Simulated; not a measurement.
# BaCr2As2: the cost of one run

Method: DFT PBE, scalar-relativistic, plane waves, PAW.

### 1 The structure to begin with

The structure is tetragonal, space group I4/mmm (No. 139). The conventional cell has a = 4.108 Å, b = 4.108 Å, c = 13.010 Å, α = 90.00°, β = 90.00°, γ = 90.00°. Around Ba (site symmetry 4/mmm) lie 8 As at 3.48 Å and 8 Cr at 3.85 Å. Cr (site symmetry -4m2) has 4 As at 2.45 Å as nearest neighbours. Around As (site symmetry 4mm) lie 4 Cr at 2.45 Å and 4 Ba at 3.48 Å.

Coordinates:

```xyz
5
Lattice="-2.0540 2.0540 6.5050 2.0540 -2.0540 6.5050 2.0540 2.0540 -6.5050" Properties=species:S:1:pos:R:3 pbc="T T T"
Ba    0.0000    0.0000    0.0000
Cr    0.0000    2.0540    3.2525
Cr    2.0540    0.0000    3.2525
As    0.0000    0.0000    4.5883
As    0.0000    0.0000    8.4217
```

An earlier run at PBE left this cell at 21.955 Å³/atom and 0.00 GPa (14×14×14 mesh).

### 2 Antiferromagnetic, in the cell as typed

input.yaml

```yaml
crystal:
  lattice:
    - [-2.0540012846, 2.0540012846, 6.5049812631]
    - [2.0540012846, -2.0540012846, 6.5049812631]
    - [2.0540012846, 2.0540012846, -6.5049812631]
  atoms:
    - { symbol: Ba, position: [0.0, 0.0, 0.0] }
    - { symbol: Cr, position: [0.75, 0.25, 0.5], spin: 2.0 }
    - { symbol: Cr, position: [0.25, 0.75, 0.5], spin: -2.0 }
    - { symbol: As, position: [0.3526723636, 0.3526723636, 0.0] }
    - { symbol: As, position: [0.6473276364, 0.6473276364, 0.0] }
basis:
  ecutwfc: 420
  ecutrho_ratio: 4
kpoints:
  mp_grid: { grid: [14, 14, 14] }
hamiltonian:
  xc: pbe
scf:
  occupations: { method: gaussian, width: 0.05 }
  lower_state_search: "off"
output:
  forces: true
  stress: true
  eigenvalues: true
  populations: true
magnetization:
  spin_polarized: true
```

Command:

```
$ dft run input.yaml --threads 4 --pin off --max-ram 10240MiB --backend cpu --events-out ev --progress --plain --runs-dir out
```

What time and memory should one allow on 4 threads of Arm Neoverse V1, shared host?

About 2.4 min, with a peak of 1.7 GiB.
